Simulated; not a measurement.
Computed with an electronic-structure code, DFT PBE, scalar-relativistic, plane waves, PAW, and for the lanthanide a 4f-in-core norm-conserving potential. Settings: cutoff 630 eV, Γ-centred meshes spaced at most about 0.3 Å⁻¹, and about 0.25 Å⁻¹ or finer for metals (2π included), Gaussian smearing. No spin polarisation.

Temperature and zero-point effects are left out.

Two relaxed structures of DyMgSb3:

A.

```
Dy Mg Sb
1.0
     5.69373    0.00000    0.00000
     0.00000    5.69373    0.00000
     0.00000    0.00000    5.61525
Dy Mg Sb
1 1 3
Direct
  0.00000 0.00000 0.12805
  0.50000 0.50000 0.59468
  0.50000 0.50000 0.09777
  0.00000 0.50000 0.33275
  0.50000 0.00000 0.33275
```

B.

```
Dy Mg Sb
1.0
     5.33045    0.00000    0.00000
     0.00000    5.33045    0.00000
     0.00000    0.00000    5.33045
Dy Mg Sb
1 1 3
Direct
  0.00000 0.00000 0.00000
  0.50000 0.50000 0.50000
  0.50000 0.50000 0.00000
  0.00000 0.50000 0.50000
  0.50000 0.00000 0.50000
```

Problem. Which is lower in energy, and by how much?

Solution. A is lower, by 224 meV/atom. A has space group P4mm (No. 99), 36.4 Å³/atom and no gap on its mesh; B has the cubic perovskite type, space group Pm-3m (No. 221), 30.3 Å³/atom and no gap. Counting Sb atoms around Dy and Mg (those within 1.25 times the shortest such distance or 1.15 times the sum of covalent radii; a plus sign parts nearer from farther groups), A has Dy 4, Mg 2+4 and B has Dy 12, Mg 6. The lower one is the more open, so pressure narrows the difference. Both come from invented guesses. The lowest form computed isn't among them: it has space group Pmmm (No. 47), 29.0 Å³/atom and lies 293 meV/atom below the best shown.

Spin–orbit coupling, which can matter for Sb, is left out. Cells relaxed within their symmetry can be saddle points. Some structure types and database cells were kept out of the candidates from the start, so a known form may be missing.

The lanthanide is trivalent by construction, without f bands, f moments or other valences.
